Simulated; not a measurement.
## NaYbS$_{2}$ in the program, single run

The input file (plane waves):

```yaml
crystal:
  lattice:
    - [3.923229, 0.0, 0.0]
    - [-1.961615, 3.397617, 0.0]
    - [-1.961615, 1.132536, 6.601463]
  atoms:
    - { symbol: Yb, position: [0.0, 0.0, 0.0] }
    - { symbol: S, position: [0.25731, 0.74269, 0.77193] }
    - { symbol: S, position: [0.74269, 0.25731, 0.22807] }
    - { symbol: Na, position: [0.5, 0.5, 0.5] }
  symmetry: { tolerance: 0.0003 }
kpoints:
  mp_grid: { grid: [5, 5, 5], shift: [0, 0, 0] }
magnetization:
  spin_polarized: true
  spin_orbit: true
scf:
  occupations: { method: methfessel_paxton, width: 0.0112 }
  max_iter: 75
hamiltonian:
  pseudopotentials: { kind: nc }
  xc: r2scan
basis:
  ecutwfc: 500
output:
  forces: true
  stress: true
  eigenvalues: true
```

The command:

```bash
dft run input.yaml --threads 1 --pin off --max-ram 2560MiB --backend cpu --events-out ev --progress --plain --runs-dir out
```

Origin of the cell: a known structure type with other elements, at an estimated volume, so it need not be a known compound.

Output:

```
Error: 2 input errors — fix all and re-run
  1. inconsistent input (magnetization.spin_orbit, magnetization.noncollinear): true requires noncollinear: true — spin–orbit coupling acts on 2-spinor wavefunctions; set both flags
  2. inconsistent input (magnetization.spin_orbit, hamiltonian.pseudopotentials.kind): true requires a fully-relativistic hamiltonian.pseudopotentials.kind (nc_fr or paw_fr), or kind: all_electron without datasets and paw, which then solves Dirac's equation on LAPW. paw_fr resolves this project's PAW files (source: dft) by j as it reads them
```

Task: What went wrong?

Result: It holds spin-orbit coupling on scalar files: `magnetization` typed as { spin_polarized: true, spin_orbit: true }; `hamiltonian.pseudopotentials` typed as { kind: nc }. The program refused the input.

Cost: the run behind this (4 atoms in its input) lasted 0.03 s of wall time on one thread of Intel Xeon 6975P-C (Granite Rapids). The host was shared, so the time is rough. The program was a development build.
